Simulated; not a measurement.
Level of theory: DFT PBE, scalar-relativistic, plane waves, PAW. All cells share a 420 eV cutoff and Γ-centred k meshes spaced at most about 0.3 Å⁻¹ (about 0.25 or finer for metals, 2π included). No spin polarisation.

Temperature and zero-point effects are left out.

Question: Order these relaxed structures of CsSi₄Sb₂ by energy, lowest first, with the energy over the lowest of them.
A.

```xyz
7
Lattice="-3.6357 3.6357 3.8304 3.6357 -3.6357 3.8304 3.6357 3.6357 -3.8304" Properties=species:S:1:pos:R:3 pbc="T T T"
Cs    0.0000    0.0000    0.0000
Si    0.0000    1.6715    3.8304
Si    1.6715    0.0000    3.8304
Si    1.9642    3.6357    0.0000
Si    3.6357    1.9642    0.0000
Sb    3.6357    0.0000    1.9152
Sb    0.0000    3.6357    1.9152
```

B.

```xyz
7
Lattice="4.6357 0.0000 0.0000 -0.2030 5.5701 0.0000 -0.3555 -2.4508 7.6891" Properties=species:S:1:pos:R:3 pbc="T T T"
Cs    0.0000    0.0000    0.0000
Si    2.1464    0.3205    2.9973
Si   -0.1485   -0.0254    3.8246
Si    1.9308    2.7988    4.6918
Si    4.2256    3.1448    3.8645
Sb    2.2911    2.8746    2.0317
Sb    1.7861    0.2447    5.6574
```

Answer: A (0 meV/atom), B (27 meV/atom). Forms: A I4/mmm; B P-1. Counting Cs or Si atoms around Sb (for each partner element, those within 1.25 times its shortest distance or 1.15 times the sum of covalent radii, where it is the nearest in units of that sum or under 1.3; a plus sign parts groups by distance over the sum of covalent radii): A has Sb 8; B has Sb 7+2. A holds Si–Si units of three or more atoms (shortest 2.36 Å); B holds Si–Si chains (shortest 2.40 Å). Origin: A, invented; B, invented, then shaken at random and relaxed again. The lowest form computed isn't among them: it has space group C2/m (No. 12), 28.5 Å³/atom and lies 12 meV/atom below the best shown. Even the lowest of the cells shown lies +0.16 eV/atom against the elements.

The k mesh leaves some 4 meV/atom of noise in the energy of each metallic cell. These runs have no spin–orbit coupling, which can matter for Sb. Cells relaxed within their symmetry can be saddle points. Some types were kept out of the candidates beforehand, so the set may lack a known form.
